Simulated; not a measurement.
An input:

```yaml
crystal:
  lattice:
    - [3.8956587374, 0.0, 0.0]
    - [0.0, 3.8956587374, 0.0]
    - [0.0, 0.0, 3.8956587374]
  atoms:
    - { symbol: C, position: [0.0, 0.0, 0.0] }
    - { symbol: C, position: [0.5, 0.5, 0.5] }
    - { symbol: C, position: [0.25, 1.0, 0.5] }
    - { symbol: C, position: [0.75, 0.0, 0.5] }
    - { symbol: C, position: [0.5, 0.25, 1.0] }
    - { symbol: C, position: [0.5, 0.75, 1.0] }
    - { symbol: C, position: [0.0, 0.5, 0.25] }
    - { symbol: C, position: [0.0, 0.5, 0.75] }
hamiltonian:
  xc: r2scan
  pseudopotentials:
    kind: paw
    paw:
      C: "pseudopotentials/C.paw"
basis:
  ecutwfc: 500
  fft_grid_basis: typed
kpoints:
  mp_grid: { grid: [9, 9, 9], shift: [0, 0, 0] }
magnetization:
  spin_polarized: false
scf:
  occupations: { method: fermi_dirac, width: 0.1 }
```

and its output:

```
Engine: dft, x86_64-unknown-linux-gnu
Pseudopotentials: kind: paw
Pseudopotential: C, paw, valence charge 4, recommended cutoff 500 eV (meta_gga) 
Functional definition: r2SCAN
  parameter k0 = 0.174
  parameter k1 = 0.065
  parameter a1 = 4.9479
  exchange = r2scan_x(k0 = k0, k1 = k1, a1 = a1)
  correlation = r2scan_c
Crystal: 8 atoms, lattice volume = 59.121 Å³
Basis set: ecut = 500 eV, 1503 PW (Γ), exchange–correlation on 120×120×120 points (64 copies of the dense FFT grid, shifted against one another)
Bands: 24, of which v1, the nominal top of the filled ones, is band 16 counted from 1 (15 counted from 0)
Symmetry: 48 space group operations
Space group: Pm-3n (ITA 223), of the structure as read, at distance tolerance 3.9e-5 Å
k-points: 35 of 729
Non-local potential: C, projectors of the file, l = 0: 2, l = 1: 2, l = 2: 1
PAW form: soft (Blöchl's): semilocal exchange-correlation on the pseudo side does not see the compensation charge
PAW frozen core: C, regenerated for the run's functional (the file was generated under x = pbe(κ = 0.804, μ = 0.2195149727645171), c = pbe(β = 0.06672455060314922))
PAW one-centre angular grid: C, 302 points (default); XC on 239 of its mesh's 2573 points in the sphere
Initial density: superposition of atomic densities (neutral atoms: chi_scale 0, normalization atom), corrected by the library's trained network
Initial wavefunctions: pseudopotential atomic-orbital guess
Functional: x = r2scan, c = r2scan; τ floored in thin density (d = 2e-4 eV/Å³)
SCF iter   1: F=—  HF=-1974.692779 eV  |F-HF|=—  |Δ(HF+E_count)|=         —  Δρ=9.69e-3  dr2=3.41e-2  dr2_τ=2.45e-2  ethr=1.77e-3  ⟨swp⟩=4.0  Hψ=3475  notcnv=0
SCF iter   2: F=—  HF=-1974.811861 eV  |F-HF|=—  |Δ(HF+E_count)|=   1.19e-1  Δρ=4.52e-3  dr2=3.85e-3  dr2_τ=5.24e-4  ethr=1.07e-4  ⟨swp⟩=2.0  Hψ=1960  notcnv=0
SCF iter   3: F=—  HF=-1974.813264 eV  |F-HF|=—  |Δ(HF+E_count)|=   1.40e-3  Δρ=1.49e-3  dr2=3.65e-4  dr2_τ=4.19e-5  ethr=1.20e-5  ⟨swp⟩=2.9  Hψ=1462  notcnv=0
SCF iter   4: F=—  HF=-1974.813515 eV  |F-HF|=—  |Δ(HF+E_count)|=   2.51e-4  Δρ=1.53e-4  dr2=1.07e-5  dr2_τ=5.84e-7  ethr=1.14e-6  ⟨swp⟩=2.0  Hψ=1417  notcnv=0
SCF iter   5: F=—  HF=-1974.813524 eV  |F-HF|=—  |Δ(HF+E_count)|=   8.90e-6  Δρ=8.59e-5  dr2=2.95e-6  dr2_τ=1.37e-7  ethr=3.35e-8  ⟨swp⟩=2.5  Hψ=1445  notcnv=0
SCF iter   6: F=—  HF=-1974.813526 eV  |F-HF|=—  |Δ(HF+E_count)|=   2.88e-6  Δρ=1.94e-5  dr2=1.70e-7  dr2_τ=3.59e-9  ethr=9.22e-9  ⟨swp⟩=2.0  Hψ=1412  notcnv=0
SCF iter   7: F=-1974.813527 eV  HF=-1974.813527 eV  |F-HF|=4.05e-9  |Δ(HF+E_count)|=   1.44e-7  Δρ=4.02e-6  dr2=6.81e-9  dr2_τ=1.69e-10  ethr=3.13e-10  ⟨swp⟩=2.0  Hψ=1559  notcnv=0
SCF 1 converged in 7 iterations: F = -1974.813527 eV  dr2 = 6.81e-9
SCF converged after 7 iterations
Free energy (F): -1974.813527 eV
Harris-Foulkes:  -1974.813527 eV  (|F-HF|=4.05e-9)
Internal energy: -1974.714983 eV  (E = F + TS)
E sigma→0 (E₀):  -1974.764255 eV
Entropy (-TS):   -0.098544 eV (-12.318 meV/atom)
Fermi energy:    10.252026 eV
--- Per-component energies (eV) ---
  E_band       = 84.888326
  E_kinetic    = 615.227673
  E_local      = -352.028564  (includes V_loc(G=0)·N_el)
  E_nonlocal   = 226.975322
  E_hartree    = 47.269463
  E_xc         = -358.480976
  E_vxc        = -496.867364  (∫ρ·V_xc dr)
  E_paw        = -790.047459  (= ΣΔE_a)
  E_vpaw       = -31.016203  (= ΣTr[D̂ρ^β])
  E_aug_tail   = 0.000003  (compensation charges beyond the density's cutoff)
  E_vtau       = 28.059517  (kinetic-family band-sum trace: ∫τ·v_τ [+ j·A + Jᵃ·Aᵃ] dr)
  E_ewald      = -1363.432254
  E_core_change = -0.198190  (= ΣΔE_core)
  E_smearing   = -0.098544  (= −TS)
  E_closure    = 0.000000  (closes the sum)
  Σ components = -1974.813527   (vs F -1974.813527, Δ=0.00e0)
```

The run behind this (8 atoms in its input) took 6.2 s (wall time) on 2 threads (processor not recorded). The program was a development build.
